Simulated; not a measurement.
# InAs: the cell at several levels of theory, part 3 of 3

The system is InAs as a honeycomb monolayer, a generated structure that needn't be the ground state.

Plane waves.

### 4 Relaxation with PBEsol

Start: the result of step 2.

File input.yaml:

```yaml
crystal:
  lattice:
    - [4.3591146256, 0.0, 0.0]
    - [-2.1795573128, 3.7751040038, 0.0]
    - [0.0, 0.0, 24.6]
  atoms:
    - { symbol: In, position: [0.3333333333, 0.6666666667, 0.3198553833] }
    - { symbol: As, position: [0.6666666667, 0.3333333333, 0.3468112833] }
  periodic: [true, true, false]
kpoints:
  mp_grid: { grid: [6, 6, 1] }
hamiltonian:
  xc: pbesol
scf:
  occupations: { method: fermi_dirac, width: 0.02 }
relax:
  f_tol: 0.005
  cell: {}
output:
  write_density: true
  write_potential: true
  elf: true
  volumetric_format: npy
```

The log of the run:

```text
Engine: dft, x86_64-unknown-linux-gnu
Pseudopotentials: kind: paw
Pseudopotential: In, paw, valence charge 13, recommended cutoff 420 eV (normal), In.paw
Pseudopotential: As, paw, valence charge 15, recommended cutoff 420 eV (normal), As.paw
Functional definition: PBEsol
  exchange = pbesol_x
  correlation = pbesol_c
Crystal: 2 atoms, lattice volume = 404.820 Å³
Basis set: ecut = 420 eV, 7961 PW (Γ), exchange–correlation on 60×60×360 points (8 copies of the dense FFT grid, shifted against one another)
Bands: 18, of which v1, the nominal top of the filled ones, is band 14 counted from 1 (13 counted from 0)
Symmetry: 6 space group operations
Space group: P3m1 (ITA 156), of the structure as read, at distance tolerance 7.4e-5 Å
k-points: 7 of 36 (time reversal used)
Non-local potential: In, projectors of the file, l = 0: 2, l = 1: 2, l = 2: 2, l = 3: 2
Non-local potential: As, projectors of the file, l = 0: 2, l = 1: 2, l = 2: 3, l = 3: 1
PAW form: soft (Blöchl's): semilocal exchange-correlation on the pseudo side does not see the compensation charge
PAW frozen core: In, regenerated for the run's functional, and the local potential with it (the file was generated under x = pbe(κ = 0.804, μ = 0.2195149727645171), c = pbe(β = 0.06672455060314922))
PAW frozen core: As, regenerated for the run's functional, and the local potential with it (the file was generated under x = pbe(κ = 0.804, μ = 0.2195149727645171), c = pbe(β = 0.06672455060314922))
PAW one-centre angular grid: In, 590 points (default); XC on 64 Gauss nodes
PAW one-centre angular grid: As, 590 points (default); XC on 64 Gauss nodes
Initial density: superposition of atomic densities (neutral atoms: chi_scale 0, normalization atom), corrected by the library's trained network
Initial wavefunctions: pseudopotential atomic-orbital guess
Functional: x = pbesol(κ = 0.804, μ = 0.12345679012345678), c = pbesol(β = 0.046)
SCF iter   1: F=—  HF=-10337.839856 eV  |F-HF|=—  |Δ(HF+E_count)|=         —  Δρ=1.95e-3  dr2=2.41e-2  ethr=1.77e-3  ⟨swp⟩=10.3  Hψ=870  notcnv=0
preconditioner: auto → Resta (q_TF=auto, 1.748 Å⁻¹)  ε∞=1.3  [insulator: Δε(μ)=0.714 eV  Ē_g=13.539 eV  σ=0.020 eV  W_gap=1.00  n_scr=42 (ndim 8)  ℏωp=7.8 eV  f_vac=0.799  D(μ)=0.00/eV (n_scr^D=0)  ε∞_Penn≈1.3  vacuum switching on, ρ_ref=1.3e-2 e/Å³]
SCF iter   2: F=—  HF=-10337.839568 eV  |F-HF|=—  |Δ(HF+E_count)|=   2.88e-4  Δρ=7.64e-4  dr2=8.09e-3  ethr=8.59e-5  ⟨swp⟩=5.1  Hψ=372  notcnv=0
SCF iter   3: F=—  HF=-10337.840166 eV  |F-HF|=—  |Δ(HF+E_count)|=   5.98e-4  Δρ=5.03e-4  dr2=4.60e-3  ethr=2.89e-5  ⟨swp⟩=3.6  Hψ=243  notcnv=0
SCF iter   4: F=—  HF=-10337.840178 eV  |F-HF|=—  |Δ(HF+E_count)|=   1.23e-5  Δρ=1.84e-4  dr2=1.64e-4  ethr=1.64e-5  ⟨swp⟩=3.3  Hψ=213  notcnv=0
SCF iter   5: F=—  HF=-10337.840440 eV  |F-HF|=—  |Δ(HF+E_count)|=   2.61e-4  Δρ=3.36e-5  dr2=6.47e-6  ethr=5.87e-7  ⟨swp⟩=3.6  Hψ=279  notcnv=0
SCF iter   6: F=—  HF=-10337.840539 eV  |F-HF|=—  |Δ(HF+E_count)|=   9.95e-5  Δρ=1.07e-5  dr2=4.79e-7  ethr=2.31e-8  ⟨swp⟩=3.4  Hψ=310  notcnv=0
SCF iter   7: F=-10337.840540 eV  HF=-10337.840540 eV  |F-HF|=5.66e-9  |Δ(HF+E_count)|=   1.05e-6  Δρ=2.22e-6  dr2=3.93e-8  ethr=3.57e-10  ⟨swp⟩=13.1  Hψ=1091  notcnv=0
SCF 1 converged in 7 iterations: F = -10337.840540 eV  dr2 = 3.93e-8
relax step   1: F+E_penalty+E_count = -10337.84054040 eV  Δ(F+E_penalty+E_count) = +0.000e0 eV  max|allowed force component| = 1.395e-1 eV/Å  Δτ_max = 0.0000 Å  P = -0.946 N/m  Ω = 404.820 Å³  fix = [c, alpha, beta]  reactions: c -0.000 N/m  (7 SCF iters, dr2 threshold 1.00e-7 eV, accepted)
Crystal: 2 atoms, lattice volume = 397.143 Å³
Basis set: ecut = 420 eV, 7733 PW (Γ), exchange–correlation on 60×60×360 points (8 copies of the dense FFT grid, shifted against one another)
Initial density: handed on by an earlier stage of this run
Initial wavefunctions: those handed on with the density
iter 1 solved again at ethr=1.01e-5 eV; its pass at ethr=3.10e-3 eV (dr2=2.84e-3 eV) is discarded
SCF iter   1: F=—  HF=-10337.855492 eV  |F-HF|=—  |Δ(HF+E_count)|=         —  Δρ=6.69e-4  dr2=2.85e-3  ethr=1.01e-5  ⟨swp⟩=3.1  Hψ=994  notcnv=0
preconditioner: auto → Resta (q_TF=auto, 1.754 Å⁻¹)  ε∞=1.3  [insulator: Δε(μ)=0.787 eV  Ē_g=13.743 eV  σ=0.020 eV  W_gap=1.00  n_scr=30 (ndim 8)  ℏωp=7.9 eV  f_vac=0.800  D(μ)=0.00/eV (n_scr^D=0)  ε∞_Penn≈1.3  vacuum switching on, ρ_ref=1.4e-2 e/Å³]
SCF iter   2: F=—  HF=-10337.854928 eV  |F-HF|=—  |Δ(HF+E_count)|=   5.64e-4  Δρ=2.68e-4  dr2=9.63e-4  ethr=1.01e-5  ⟨swp⟩=3.6  Hψ=243  notcnv=0
SCF iter   3: F=—  HF=-10337.854838 eV  |F-HF|=—  |Δ(HF+E_count)|=   8.94e-5  Δρ=1.85e-4  dr2=2.92e-4  ethr=3.44e-6  ⟨swp⟩=3.3  Hψ=236  notcnv=0
SCF iter   4: F=—  HF=-10337.854787 eV  |F-HF|=—  |Δ(HF+E_count)|=   5.17e-5  Δρ=8.40e-5  dr2=3.29e-5  ethr=1.04e-6  ⟨swp⟩=2.7  Hψ=196  notcnv=0
SCF iter   5: F=—  HF=-10337.854878 eV  |F-HF|=—  |Δ(HF+E_count)|=   9.19e-5  Δρ=2.84e-5  dr2=3.24e-6  ethr=1.18e-7  ⟨swp⟩=2.1  Hψ=162  notcnv=0
SCF iter   6: F=-10337.854879 eV  HF=-10337.854879 eV  |F-HF|=1.20e-8  |Δ(HF+E_count)|=   7.98e-7  Δρ=4.71e-6  dr2=8.87e-8  ethr=7.14e-10  ⟨swp⟩=11.7  Hψ=1208  notcnv=0
SCF 2 converged in 6 iterations: F = -10337.854879 eV  dr2 = 8.87e-8
relax step   2: F+E_penalty+E_count = -10337.85487927 eV  Δ(F+E_penalty+E_count) = -1.434e-2 eV  max|allowed force component| = 3.330e-2 eV/Å  Δτ_max = 0.0235 Å  P = -0.232 N/m  Ω = 397.143 Å³  energy of the carried Pulay correction = +1.930e-4 eV  fix = [c, alpha, beta]  reactions: c -0.000 N/m  (6 SCF iters, dr2 threshold 2.00e-7 eV, accepted)
Crystal: 2 atoms, lattice volume = 393.755 Å³
Basis set: ecut = 420 eV, 7661 PW (Γ), exchange–correlation on 60×60×360 points (8 copies of the dense FFT grid, shifted against one another)
iter 1 solved again at ethr=1.86e-6 eV; its pass at ethr=3.10e-3 eV (dr2=5.22e-4 eV) is discarded
SCF iter   1: F=—  HF=-10337.856529 eV  |F-HF|=—  |Δ(HF+E_count)|=         —  Δρ=2.35e-4  dr2=5.54e-4  ethr=1.86e-6  ⟨swp⟩=3.0  Hψ=970  notcnv=0
preconditioner: auto → Resta (q_TF=auto, 1.756 Å⁻¹)  ε∞=1.3  [insulator: Δε(μ)=0.863 eV  Ē_g=13.772 eV  σ=0.020 eV  W_gap=1.00  n_scr=30 (ndim 8)  ℏωp=7.9 eV  f_vac=0.799  D(μ)=0.00/eV (n_scr^D=0)  ε∞_Penn≈1.3  vacuum switching on, ρ_ref=1.4e-2 e/Å³]
SCF iter   2: F=—  HF=-10337.856445 eV  |F-HF|=—  |Δ(HF+E_count)|=   8.39e-5  Δρ=1.51e-4  dr2=2.88e-4  ethr=1.86e-6  ⟨swp⟩=2.9  Hψ=218  notcnv=0
SCF iter   3: F=—  HF=-10337.856408 eV  |F-HF|=—  |Δ(HF+E_count)|=   3.65e-5  Δρ=6.95e-5  dr2=6.90e-5  ethr=1.03e-6  ⟨swp⟩=2.7  Hψ=185  notcnv=0
SCF iter   4: F=—  HF=-10337.856488 eV  |F-HF|=—  |Δ(HF+E_count)|=   8.01e-5  Δρ=3.21e-5  dr2=1.30e-5  ethr=2.47e-7  ⟨swp⟩=1.7  Hψ=143  notcnv=0
SCF iter   5: F=—  HF=-10337.856486 eV  |F-HF|=—  |Δ(HF+E_count)|=   2.27e-6  Δρ=7.77e-6  dr2=5.21e-7  ethr=4.65e-8  ⟨swp⟩=2.3  Hψ=185  notcnv=0
SCF iter   6: F=-10337.856486 eV  HF=-10337.856486 eV  |F-HF|=1.01e-8  |Δ(HF+E_count)|=   5.86e-8  Δρ=2.10e-6  dr2=1.75e-8  ethr=4.24e-10  ⟨swp⟩=13.0  Hψ=1146  notcnv=0
SCF 3 converged in 6 iterations: F = -10337.856486 eV  dr2 = 1.75e-8
relax step   3: F+E_penalty+E_count = -10337.85648606 eV  Δ(F+E_penalty+E_count) = -1.607e-3 eV  max|allowed force component| = 1.657e-2 eV/Å  Δτ_max = 0.0095 Å  P = -0.010 N/m  Ω = 393.755 Å³  energy of the carried Pulay correction = +2.794e-4 eV  fix = [c, alpha, beta]  reactions: c -0.000 N/m  (6 SCF iters, dr2 threshold 1.19e-7 eV, accepted)
Crystal: 2 atoms, lattice volume = 393.298 Å³
iter 1 solved again at ethr=1.45e-7 eV; its pass at ethr=3.10e-3 eV (dr2=4.07e-5 eV) is discarded
SCF iter   1: F=—  HF=-10337.856456 eV  |F-HF|=—  |Δ(HF+E_count)|=         —  Δρ=8.32e-5  dr2=3.98e-5  ethr=1.45e-7  ⟨swp⟩=4.0  Hψ=937  notcnv=0
preconditioner: auto → Resta (q_TF=auto, 1.756 Å⁻¹)  ε∞=1.3  [insulator: Δε(μ)=0.870 eV  Ē_g=13.758 eV  σ=0.020 eV  W_gap=1.00  n_scr=30 (ndim 8)  ℏωp=7.9 eV  f_vac=0.800  D(μ)=0.00/eV (n_scr^D=0)  ε∞_Penn≈1.3  vacuum switching on, ρ_ref=1.4e-2 e/Å³]
SCF iter   2: F=—  HF=-10337.856469 eV  |F-HF|=—  |Δ(HF+E_count)|=   1.27e-5  Δρ=4.40e-5  dr2=1.13e-5  ethr=1.42e-7  ⟨swp⟩=2.0  Hψ=154  notcnv=0
SCF iter   3: F=—  HF=-10337.856575 eV  |F-HF|=—  |Δ(HF+E_count)|=   1.06e-4  Δρ=2.10e-5  dr2=1.10e-5  ethr=4.05e-8  ⟨swp⟩=2.3  Hψ=192  notcnv=0
SCF iter   4: F=—  HF=-10337.856573 eV  |F-HF|=—  |Δ(HF+E_count)|=   1.86e-6  Δρ=5.64e-6  dr2=1.22e-7  ethr=3.92e-8  ⟨swp⟩=2.3  Hψ=149  notcnv=0
SCF iter   5: F=-10337.856573 eV  HF=-10337.856573 eV  |F-HF|=4.51e-9  |Δ(HF+E_count)|=   4.01e-8  Δρ=1.58e-6  dr2=1.52e-8  ethr=6.13e-11  ⟨swp⟩=10.6  Hψ=1085  notcnv=0
SCF 4 converged in 5 iterations: F = -10337.856573 eV  dr2 = 1.52e-8
relax step   4: F+E_penalty+E_count = -10337.85657324 eV  Δ(F+E_penalty+E_count) = -8.718e-5 eV  max|allowed force component| = 2.093e-4 eV/Å  Δτ_max = 0.0042 Å  P = -0.000 N/m  Ω = 393.298 Å³  energy of the carried Pulay correction = +2.911e-4 eV  fix = [c, alpha, beta]  reactions: c -0.000 N/m  (5 SCF iters, dr2 threshold 1.72e-8 eV, accepted)
Initial wavefunctions: pseudopotential atomic-orbital guess (no wavefunctions were taken with the density)
iter 1 solved again at ethr=1.93e-7 eV; its pass at ethr=3.10e-3 eV (dr2=5.41e-5 eV) is discarded
SCF iter   1: F=—  HF=-10337.856160 eV  |F-HF|=—  |Δ(HF+E_count)|=         —  Δρ=1.45e-5  dr2=1.72e-7  ethr=1.93e-7  ⟨swp⟩=6.0  Hψ=1430  notcnv=0
preconditioner: auto → Resta (q_TF=auto, 1.756 Å⁻¹)  ε∞=1.3  [insulator: Δε(μ)=0.869 eV  Ē_g=13.753 eV  σ=0.020 eV  W_gap=1.00  n_scr=30 (ndim 8)  ℏωp=7.9 eV  f_vac=0.800  D(μ)=0.00/eV (n_scr^D=0)  ε∞_Penn≈1.3  vacuum switching on, ρ_ref=1.4e-2 e/Å³]
SCF iter   2: F=—  HF=-10337.856290 eV  |F-HF|=—  |Δ(HF+E_count)|=   1.30e-4  Δρ=6.81e-6  dr2=5.56e-8  ethr=6.14e-10  ⟨swp⟩=3.0  Hψ=260  notcnv=0
SCF iter   3: F=—  HF=-10337.856290 eV  |F-HF|=—  |Δ(HF+E_count)|=   3.55e-8  Δρ=2.69e-6  dr2=8.62e-8  ethr=1.99e-10  ⟨swp⟩=2.9  Hψ=200  notcnv=0
SCF iter   4: F=—  HF=-10337.856290 eV  |F-HF|=—  |Δ(HF+E_count)|=   1.16e-8  Δρ=1.23e-6  dr2=5.90e-9  ethr=1.99e-10  ⟨swp⟩=2.9  Hψ=196  notcnv=0
SCF iter   5: F=—  HF=-10337.856290 eV  |F-HF|=—  |Δ(HF+E_count)|=  4.37e-11  Δρ=2.37e-7  dr2=1.13e-10  ethr=2.11e-11  ⟨swp⟩=2.4  Hψ=193  notcnv=0
SCF iter   6: F=-10337.856290 eV  HF=-10337.856290 eV  |F-HF|=1.09e-11  |Δ(HF+E_count)|=  8.37e-11  Δρ=5.10e-8  dr2=6.20e-12  ethr=1.00e-12  ⟨swp⟩=8.6  Hψ=901  notcnv=0
SCF 5 converged in 6 iterations: F = -10337.856290 eV  dr2 = 6.20e-12
relax step   5: F+E_penalty+E_count = -10337.85628974 eV  Δ(F+E_penalty+E_count) = +2.835e-4 eV  max|allowed force component| = 1.549e-4 eV/Å  Δτ_max = 0.0000 Å  P = -0.000 N/m  Ω = 393.298 Å³  fix = [c, alpha, beta]  reactions: c -0.000 N/m  stress off target by 2.04e-4 N/m on what of the cell is left free  SCF on the basis re-selected at this cell (its energy is not comparable with the rows above)  (6 SCF iters)
basis re-selected at this cell: Δ(F+E_penalty+E_count) = +2.835e-4 eV, ΔP = -0.000 N/m vs the last step (what re-selecting the basis moved, of the pressure what is left beyond the Pulay correction that the steps carried, after the strain that the cell walked since its last selection, with what the two solves' SCF thresholds leave and, on support functions, any second-order correction that the steps lacked; it is no measure of the basis error at this ecutwfc). This SCF's stress stands 2.04e-4 N/m from its target on what of the cell is left free (relax.cell.stress_2d_tol is 5.00e-2 N/m) and its largest allowed force component is 1.55e-4 eV/Å (relax.f_tol is 5.00e-3 eV/Å): within both
SCF converged after 6 iterations
Free energy (F): -10337.856290 eV
Harris-Foulkes:  -10337.856290 eV  (|F-HF|=1.09e-11)
Internal energy: -10337.856290 eV  (E = F + TS)
E sigma→0 (E₀):  -10337.856290 eV
Fermi energy:    -4.629659 eV
--- Per-component energies (eV) ---
  E_band       = -657.840677
  E_kinetic    = 345.127289
  E_local      = -27356.982828  (includes V_loc(G=0)·N_el)
  E_nonlocal   = -300.312781
  E_hartree    = 13451.160860
  E_xc         = -290.994444
  E_vxc        = -177.442422  (∫ρ·V_xc dr)
  E_paw        = -5876.293375  (= ΣΔE_a)
  E_vpaw       = -70.551595  (= ΣTr[D̂ρ^β])
  E_aug_tail   = 0.000033  (compensation charges beyond the density's cutoff)
  E_ewald      = 9689.236626
  E_core_change = 1.202331  (= ΣΔE_core)
  E_smearing   = -0.000000  (= −TS)
  E_closure    = 0.000000  (closes the sum)
  Σ components = -10337.856290   (vs F -10337.856290, Δ=0.00e0)
--- Forces (eV/Å), atoms counted from 1 ---
  atom   1  In     0.00000000    -0.00000000     0.00015499
  atom   2  As     0.00000000     0.00000000    -0.00015482
  max |Σ_I F_I| component: 1.70e-7 eV/Å
--- 2D stress c σ (N/m, compression-positive) ---
       -0.000204       0.000000      -0.000000
       -0.000000      -0.000204      -0.000000
       -0.000000      -0.000000      -0.000000
  P = ½ c Tr σ = -0.0002 N/m
--- Band table (eV; the first three rows and the last of 7) ---
  k-point 0: bands = ["-39.5339", "-39.5339", "-39.5004", "-39.5004", "-39.4955", "-19.1367", "-19.0259", "-19.0259", "-18.9318", "-18.9318", "-15.5933", "-7.3602", "-5.0725", "-5.0725", "-4.2030", "-1.7599 (-1.7600°)", "-0.2093", "-0.0598"]
  k-point 1: bands = ["-39.5340", "-39.5339", "-39.5004", "-39.5004", "-39.4954", "-19.1376", "-19.0300", "-19.0169", "-18.9359", "-18.9256", "-15.3749", "-7.7692", "-6.2904", "-5.4849", "-2.9191", "-1.5854 (-1.5854°)", "-0.3431", "0.0884"]
  k-point 2: bands = ["-39.5342", "-39.5338", "-39.5005", "-39.5004", "-39.4953", "-19.1535", "-19.0251", "-19.0043", "-18.9430", "-18.9074", "-14.8259", "-9.3787", "-6.1165", "-5.9958", "-2.9228", "-2.0322", "0.1917", "0.9837"]
  k-point 6: bands = ["-39.5341", "-39.5339", "-39.5005", "-39.5004", "-39.4952", "-19.1535", "-19.0199", "-19.0053", "-18.9411", "-18.9059", "-14.2514", "-10.2086", "-7.7868", "-5.1150", "-3.2548", "0.0504", "0.7407", "1.2874"]
  ° read free of the cell's end (the report's vacuum.weakly_bound_levels)
--- Relaxed structure (4 steps of the walk, 4 accepted, 1 SCFs on fresh bases) ---
  F+E_penalty+E_count = -10337.85628974 eV   max|allowed force component| = 1.549e-4 eV/Å   (the final SCF, on the basis selected at the relaxed cell)
  cell:  # Å, volume = 393.2984 Å³
    - [4.296632698267416, -2.3122958120587046e-18, -7.896072587450827e-81]
    - [-2.148316349133708, 3.720993067430461, -1.1427156927323061e-80]
    - [-4.456028398748184e-80, -1.0019055179888444e-79, 24.6]
  atoms:
    - { symbol: In, position: [0.33333333333333337, 0.6666666666666667, 0.3202514125111176] }
    - { symbol: As, position: [0.6666666666666666, 0.3333333333333333, 0.34641525408888246] }
```

Wall time 33 s (1 × NVIDIA H100 80GB HBM3 with 2 threads of AMD EPYC 7R13 (Zen 3), shared host); peak host memory 1.3 GiB.

The steps:

```
step  energy change (meV/atom)  largest force (eV/Å)  area (Å²/atom)
   1                       0.0                0.1395           8.228
   2                      -7.2                0.0333           8.072
   3                      -8.0                0.0166           8.003
   4                      -8.0                0.0002           7.994
   5                      -7.9                0.0002           7.994
```

The table lists every geometry solved, with passes on a fresh basis, whose energies don't compare exactly with the rows above.

|  | before | after | change |
| --- | --- | --- | --- |
| a (Å) | 4.359 | 4.297 | -1.43 % |
| area (Å²/atom) | 8.228 | 7.994 | -2.85 % |
| shortest distance (Å) | 2.603 | 2.563 | -1.53 % |
| thickness (Å) | 0.663 | 0.644 | -0.019 Å |

Density in a lattice plane of the grid's cell (edges 4.30 and 24.60 Å, at 0.333 of the third edge), which holds As.

Values in e/Å³, 12 rows by 6 columns:
```
 0.00  0.00  0.00  0.00  0.00  0.00
 0.00  0.00  0.00  0.00  0.00  0.00
 0.00  0.00  0.00  0.00  0.00  0.00
 0.00  0.00  0.00  0.00  0.00  0.00
 0.00  0.00  0.00  0.00  0.00  0.00
 0.00  0.00  0.00  0.00  0.00  0.00
 0.01  0.01  0.01  0.03  0.05  0.03
 0.23  0.19  0.24  1.05 14.51  1.16
 0.01  0.01  0.01  0.01  0.01  0.01
 0.00  0.00  0.00  0.00  0.00  0.00
 0.00  0.00  0.00  0.00  0.00  0.00
 0.00  0.00  0.00  0.00  0.00  0.00
```
Columns run along the first of these edges and rows up along the second, over one cell in 6 and 12 even steps from the bottom left corner. Atoms in the plane (fractional): As at (0.67, 0.35).

ELF in the same plane.

Values, 12 rows by 6 columns:
```
0.00 0.00 0.00 0.00 0.00 0.00
0.00 0.00 0.00 0.00 0.00 0.00
0.00 0.00 0.00 0.00 0.00 0.00
0.00 0.00 0.00 0.00 0.00 0.00
0.00 0.00 0.00 0.00 0.00 0.00
0.00 0.00 0.00 0.00 0.01 0.00
0.15 0.01 0.16 0.61 0.74 0.61
0.48 0.24 0.47 0.62 0.17 0.60
0.16 0.15 0.16 0.24 0.28 0.23
0.00 0.00 0.00 0.00 0.00 0.00
0.00 0.00 0.00 0.00 0.00 0.00
0.00 0.00 0.00 0.00 0.00 0.00
```
Columns run along the first of these edges and rows up along the second, over one cell in 6 and 12 even steps from the bottom left corner. Atoms in the plane (fractional): As at (0.67, 0.35).

Both are smooth fields of the valence electrons: close to the nuclei they are not physical.

Maxima of ELF outside the ion cores: 0.84 beside As, off the lines to its neighbours, 1.3 Å from As.

### 5 Relaxation with LDA

The cell of step 2 is the starting point.

input.yaml, as its differences from that of step 4:

```diff
@@ -12,3 +12,3 @@
 hamiltonian:
-  xc: pbesol
+  xc: lda
 scf:
```

The log of the run, shortened:

```text
[...]
[... 3 set-up lines as earlier in the session ...]
Functional definition: SPW92
[...]
Crystal: 2 atoms, lattice volume = 404.820 Å³
Basis set: ecut = 420 eV, 7961 PW (Γ)
Bands: 18, of which v1, the nominal top of the filled ones, is band 14 counted from 1 (13 counted from 0)
[... 2 set-up lines as earlier in the session ...]
[...]
WARN: The output density's exchange-correlation potential varies sharply where the density is thin. Do not read a vacuum level from v_tot or v_xc, or from such a field of the output density. On a cell that repeats whose density bears no net charge and no dipole along the vacuum's axis use [...]
--- Relaxed structure (4 steps of the walk, 4 accepted, 1 SCFs on fresh bases) ---
  F+E_penalty+E_count = -10230.16012671 eV   max|allowed force component| = 3.652e-4 eV/Å   (the final SCF, on the basis selected at the relaxed cell)
  cell:  # Å, volume = 385.7732 Å³
    - [4.25532931630642, -3.840828000324881e-18, -1.3989348129233595e-80]
    - [-2.12766465815321, 3.6852232893900267, -4.807530468438693e-80]
    - [-7.894675720548888e-80, -3.588567297393139e-79, 24.6]
  atoms:
    - { symbol: In, position: [0.33333333333333337, 0.6666666666666667, 0.32059015568334814] }
    - { symbol: As, position: [0.6666666666666666, 0.3333333333333333, 0.3460765109166519] }
```

It took 31 s on 1 × NVIDIA H100 80GB HBM3 with 2 threads of AMD EPYC 7R13 (Zen 3), shared host; peak host memory 1.3 GiB.

The path of the relaxation:

| step | energy change (meV/atom) | largest force (eV/Å) | area (Å²/atom) |
| --- | --- | --- | --- |
| 1 | 0.0 | 0.2409 | 8.228 |
| 2 | -20.7 | 0.0552 | 7.968 |
| 3 | -22.8 | 0.0353 | 7.854 |
| 4 | -23.0 | 0.0004 | 7.841 |
| 5 | -22.8 | 0.0004 | 7.841 |

The table lists every geometry solved, with passes on a fresh basis, whose energies don't compare exactly with the rows above.

```
                       before  after    change
                a (Å)   4.359  4.255   -2.38 %
       area (Å²/atom)   8.228  7.841   -4.71 %
shortest distance (Å)   2.603  2.536   -2.58 %
        thickness (Å)   0.663  0.627  -0.036 Å
```

### 6 Relaxing with HSE06

Start: the result of step 3.

File input.yaml:

```yaml
crystal:
  lattice:
    - [4.3155681106, 0.0, 0.0]
    - [-2.1577840553, 3.7373916155, 0.0]
    - [0.0, 0.0, 24.6]
  atoms:
    - { symbol: In, position: [0.3333333333, 0.6666666667, 0.3210443332] }
    - { symbol: As, position: [0.6666666667, 0.3333333333, 0.3456223334] }
  periodic: [true, true, false]
kpoints:
  mp_grid: { grid: [6, 6, 1] }
hamiltonian:
  xc: hse06
scf:
  occupations: { method: fermi_dirac, width: 0.02 }
relax:
  f_tol: 0.005
  cell: {}
output:
  write_density: true
  write_potential: true
  elf: true
  volumetric_format: npy
```

The log of the run, shortened:

```text
[...]
[... 3 set-up lines as earlier in the session ...]
Functional definition: HSE06
[...]
Crystal: 2 atoms, lattice volume = 396.773 Å³
Basis set: ecut = 420 eV, 7709 PW (Γ), exchange–correlation on 60×60×360 points (8 copies of the dense FFT grid, shifted against one another)
[...]
  cell:  # Å, volume = 397.1259 Å³
    - [4.31748893824368, 1.4216980686816155e-19, 1.2500073854519033e-82]
    - [-2.15874446912184, 3.73905510107733, 1.3065415255804585e-82]
    - [7.125407569575529e-82, 1.271368303311087e-81, 24.6]
  atoms:
    - { symbol: In, position: [0.3333333333333333, 0.6666666666666666, 0.321319965778465] }
    - { symbol: As, position: [0.6666666666666667, 0.33333333333333326, 0.3453467008215348] }
```

Wall time 55 s (1 × NVIDIA H100 80GB HBM3 with 2 threads of AMD EPYC 7R13 (Zen 3), shared host); peak host memory 3.5 GiB.

Step by step:

```
step  energy change (meV/atom)  largest force (eV/Å)  area (Å²/atom)
   1                       0.0                0.0238           8.064
   2                      -0.1                0.0025           8.072
   3                      -0.1                0.0026           8.072
```

The table lists every geometry solved, with passes on a fresh basis, whose energies don't compare exactly with the rows above.

```
                       before  after    change
                a (Å)   4.316  4.317   +0.04 %
       area (Å²/atom)   8.064  8.072   +0.09 %
shortest distance (Å)   2.564  2.562   -0.08 %
        thickness (Å)   0.605  0.591  -0.014 Å
```

### 7 Results

What follows sums up all 3 parts.

| level | a (Å) | area (Å²/atom) | SCF geometries |
| --- | --- | --- | --- |
| PBE | 4.359 | 8.228 | 7 |
| r2SCAN | 4.316 | 8.064 | 5 |
| PBEsol | 4.297 | 7.994 | 5 |
| LDA | 4.255 | 7.841 | 5 |
| HSE06 | 4.317 | 8.072 | 3 |

From the start to the first minimum the area moved by +8.0 %. LDA gives the smallest cell and PBE the largest; they differ by 4.9 % in area, a mean of 2.4 % in length.
